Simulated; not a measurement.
## GaF: relaxation of cell and atoms with PBEsol

GaF:

```
CELL_PARAMETERS angstrom
0.00000 2.57696 2.57696
2.57696 0.00000 2.57696
2.57696 2.57696 0.00000
ATOMIC_POSITIONS crystal
Ga 0.25000 0.25000 0.25000
F 0.00000 0.00000 0.00000
```

The cell was built by a generator and needn't be a form met in nature.

| Property | Result |
| --- | --- |
| Program | unnamed code |
| Task | relaxation of cell and atoms |
| Functional | PBEsol |
| Potentials or basis | built-in PAW |
| Cutoff | 420 eV (not typed: the program's choice for these potentials) |
| k mesh | 9 × 9 × 9 |
| Occupations | fermi-dirac, width 0.05 eV |
| Spin | no spin polarisation |

```yaml
Relaxed_volume: 21.33 Å³/atom
Relaxed_cell: a = 3.922 Å, b = 3.922 Å, c = 3.922 Å, α = 60.00°, β = 60.00°, γ = 60.00°
Space_group_after_relaxing_to_0.05_Å: F-43m (No. 216)
Energy_gained_by_relaxing: 119.0 meV/atom
Ionic_steps: 8
Pressure_after_relaxing: 0.0 GPa
Band_gap_on_the_k_mesh: 2.03 eV, direct
```

The path:
| step | energy change (eV) | largest force (eV/Å) | volume (Å³) |
| --- | --- | --- | --- |
| 1 | 0.0000 | 0.0000 | 34.23 |
| 2 | -0.1656 | 0.0000 | 38.26 |
| 3 | -0.1869 | 0.0000 | 40.51 |
| 4 | -0.1867 | 0.0000 | 40.73 |
| 5 | -0.2285 | 0.0000 | 40.73 |
| 6 | -0.2338 | 0.0000 | 41.98 |
| 7 | -0.2329 | 0.0000 | 42.66 |
| 8 | -0.2380 | 0.0000 | 42.66 |

Final structure:
```
Ga F
1.0
     0.00000    2.77341    2.77341
     2.77341    0.00000    2.77341
     2.77341    2.77341    0.00000
Ga F
1 1
Direct
  0.25000 0.25000 0.25000
  0.00000 0.00000 0.00000
```

Levels at points of the mesh, in eV from the valence-band top:
```
           k point  band 8  band 9  band 10  band 11  band 12  band 13
(0.00, 0.00, 0.00)   -3.81   -3.81    -3.81     6.56     6.56     6.56
```

It took 8.6 s on 2 threads of Arm Neoverse V2, on a shared host, peak memory 0.32 GiB.

Caveat: the volume moved by over 15 %; odd divisions of the mesh miss points on the zone boundary, where band edges often lie, so the gap on the mesh can be too wide; the plane-wave basis is chosen anew once the cell has moved, so the energies of steps on either side of that aren't comparable; the pressure holds a Pulay correction of +0.3 GPa for the finite cutoff; the PAW data sets come from PBE, with cores solved anew for the run's functional, which leaves a small shift of forces and pressure. A hybrid or GW would open this gap; PBEsol tends to underestimate it.
